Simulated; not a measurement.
All cells: G0W0@PBE, full frequency by contour deformation, all-electron datasets in plane waves (scalar-relativistic, Gaussian nuclei); response cutoff 200 eV, empty bands to 200 eV, primitive cells on a 4×4×4 mesh, no spin-orbit coupling. Band edges are those of the mesh. The mesh is coarse, the sums aren't at the basis limit and many cells are compressed or hypothetical, so the values aren't those of the ambient crystals.

**Question.** Order these cells by the G0W0 gap between the Kohn-Sham band edges, smallest first.
A. ZrO2 (Fm-3m), 3 atoms, 10.1 Å³ an atom
B. CaSe (Fm-3m), 2 atoms, 23.3 Å³ an atom
C. TlCl (Pm-3m), 2 atoms, 27.4 Å³ an atom
D. NaI (Fm-3m), 2 atoms, 21.5 Å³ an atom
E. BAs (F-43m), 2 atoms, 13.3 Å³ an atom

**Answer.** E (1.97 eV), C (3.15 eV), B (3.27 eV), A (5.13 eV), D (5.85 eV).

Model cells at fixed atoms, which needn't be the relaxed known crystals. The mesh overscreens BAs strongly, which shrinks the G0W0 correction.
